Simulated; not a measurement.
Method: DFT PBE, scalar-relativistic, plane waves, PAW. Several structures of Si₄Sn from a search were relaxed, and the powder pattern of one of them was computed from 10° to 70° in 2θ (λ = 1.5406 Å).

Cu Kα1 powder pattern (kinematic, no thermal factors).
2θ (°) (relative intensity): 20.65 (7), 21.79 (74), 27.23 (47), 34.41 (100), 36.86 (84), 38.88 (69), 42.01 (8), 44.42 (5), 45.01 (23), 54.66 (52), 56.16 (23), 57.10 (16), 58.57 (11), 60.49 (2), 60.96 (5), 63.51 (8), 65.05 (1), 67.55 (27), 69.09 (13)

**Question.** Which structure gives it?
A. Space group I4/mmm (No. 139), tetragonal, a = 4.628 Å, c = 8.596 Å. Si on a site of symmetry -4m2 has 4 Si at 2.51 Å and 4 Sn at 3.16 Å; around Si on a site of symmetry 4mm lie 5 Si at 2.38–2.51 Å, 1 Sn at 3.11 Å and 4 Sn at 3.48 Å; Sn is surrounded by 10 Si at 3.11–3.16 Å and 8 Si at 3.48 Å.
B. Space group I4_1/a (No. 88), tetragonal, a = 8.991 Å, c = 5.707 Å. Si has 3 Si at 2.37–2.38 Å and 1 Sn at 2.61 Å; Sn is surrounded by 4 Si at 2.61 Å.
C. Space group R-3m (No. 166), trigonal, a = 3.946 Å, c = 50.713 Å. Si on its first site is surrounded by 4 Si at 2.37–2.40 Å; Si on its second site is surrounded by 4 Si at 2.37–2.40 Å; Sn is surrounded by 1 Si at 2.62 Å and 3 Sn at 2.77 Å; 2 more sites not described.

**Answer.** A. Its strongest line, at 2θ = 34.41°, has d = λ/(2 sin θ) = 2.604 Å and is the (1 1 2) reflection of the conventional I4/mmm cell with a = 4.628 Å, c = 8.596 Å. The others have their strongest lines at 27.1° (I4_1/a); 27.5° (R-3m). In energy it lies 238 meV/atom above the lowest of those shown.

These are computed cells and needn't be stable.

Cost: 3 of the runs behind this (PBE cell relaxation; inputs of 5 to 10 atoms) needed 2 to 28 min of wall time each, on one thread of Intel Xeon at 2.5 GHz (Skylake/Cascade Lake). Launch command: `dft run input.yaml --threads 1 --pin off --max-ram 2560MiB --backend cpu --events-out ev --progress --plain --runs-dir out`. The hosts were shared, so the times are rough. The program was a development build.
